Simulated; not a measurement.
# BaCeO3 in the perovskite structure

Level of theory: DFT, PBE, scalar-relativistic, no spin polarisation; plane waves to 420 eV with PAW datasets, Γ-centred 6×6×6 mesh, 0.05 eV Gaussian smearing. The datasets are the program's generated set soft_2.

```yaml
crystal:
  lattice:
    - [4.46882, 0.00000, 0.00000]
    - [0.00000, 4.46882, 0.00000]
    - [0.00000, 0.00000, 4.46882]
  atoms:
    - { symbol: Ba, position: [0.00000, 0.00000, 0.00000] }
    - { symbol: Ce, position: [0.50000, 0.50000, 0.50000] }
    - { symbol: O, position: [0.00000, 0.50000, 0.50000] }
    - { symbol: O, position: [0.50000, 0.50000, 0.00000] }
    - { symbol: O, position: [0.50000, 0.00000, 0.50000] }
```

The compound is reported in the structure type of the start. The ideal cubic cell shuts out tilts of the octahedra, which such structures often take.

The cell above was scaled in volume, its shape and atoms being fixed by the lattice's symmetry. Energies are counted from the cell above.

```json
{"V (Å³/atom)": "16.867", "ΔE (meV/atom)": "20.64", "P from the stress (GPa)": "7.08"}
{"V (Å³/atom)": "17.135", "ΔE (meV/atom)": "10.58", "P from the stress (GPa)": "4.94"}
{"V (Å³/atom)": "17.492", "ΔE (meV/atom)": "2.54", "P from the stress (GPa)": "2.33"}
{"V (Å³/atom)": "17.849", "ΔE (meV/atom)": "0.00", "P from the stress (GPa)": "-0.01"}
{"V (Å³/atom)": "18.206", "ΔE (meV/atom)": "2.40", "P from the stress (GPa)": "-2.11"}
{"V (Å³/atom)": "18.563", "ΔE (meV/atom)": "9.25", "P from the stress (GPa)": "-4.00"}
{"V (Å³/atom)": "19.098", "ΔE (meV/atom)": "26.84", "P from the stress (GPa)": "-6.48"}
{"V (Å³/atom)": "19.634", "ΔE (meV/atom)": "52.12", "P from the stress (GPa)": "-8.58"}
```

Q: Do the energies and the pressures agree? Compare −ΔE/ΔV between neighbouring points (1 meV/Å³ = 0.1602 GPa) with the mean of their pressures.

A: 
```
interval (Å³/atom)  −ΔE/ΔV (GPa)  mean P (GPa)
    16.87 to 17.13           6.0           6.0
    17.13 to 17.49           3.6           3.6
    17.49 to 17.85           1.1           1.2
    17.85 to 18.21          -1.1          -1.1
    18.21 to 18.56          -3.1          -3.1
    18.56 to 19.10          -5.3          -5.2
    19.10 to 19.63          -7.6          -7.5
```
They differ by 0.03 GPa at most.

Q: What do the two routes give for V0, B0 and B0′?

A: A third-order Birch–Murnaghan fit of the energies: V0 = 17.85 Å³/atom, B0 = 111 GPa, B0′ = 4.4. A polynomial of P in ln V, with B = −dP/d ln V at P = 0: V0 = 17.85 Å³/atom, B0 = 111 GPa, B0′ = 4.4.

B0·V0 = 110.9 GPa × 17.85 Å³ = 12.36 eV/atom sets the scale: near the minimum ΔE ≈ ½ B0 V0 x², with x = V/V0 − 1, and a pressure of 1.1 GPa squeezes the volume by about 1 %. At the ends of the curve: x = −5.5 % predicts 18.6 meV/atom and the run gives 20.6; x = +10.0 % predicts 61.9 meV/atom and the run gives 52.1. The lopsidedness is anharmonic: atoms resist being pushed together more than being pulled apart.

For elements this heavy, spin–orbit coupling would shift levels and gaps; it isn't included here.

The energy and stress routes give the same equilibrium volume and a bulk modulus of 111 GPa, so the equation of state is internally consistent. That agreement tests the numerics, not the functional, since both routes share the same energy surface.

In cubic BaCeO3 the Ce–O–Ce links are straight, and uniform compression must shorten the Ce–O and Ba–O contacts together. The resistance comes from the overlap of closed shells, which rises steeply at short range, while the Coulomb attraction and the Ce–O covalency vary more gently. This explains why the lattice stiffens under pressure and softens on expansion, as the positive B0′ of 4.4 expresses.

Ce4+ is large for the perovskite B site, leaving Ba2+ loosely held in its cage, and the compound is well known to adopt tilted structures at lower temperatures. Rotating octahedra can take up volume by bending the links instead of shortening bonds, so the modulus found here probably describes a stiffer framework than that of the tilted phases.

Cost: 8 of the runs behind this (PBE single point; inputs of 5 atoms) took 2 to 25 s of wall time each (median 2.1 s), on 4 threads of AMD EPYC (Zen 3). Launch command: `dft run input.yaml --threads 4 --pin off --max-ram 8192MiB --backend cpu --events-out ev --progress --plain --runs-dir out`. The hosts were shared with other jobs. The program was a development build.
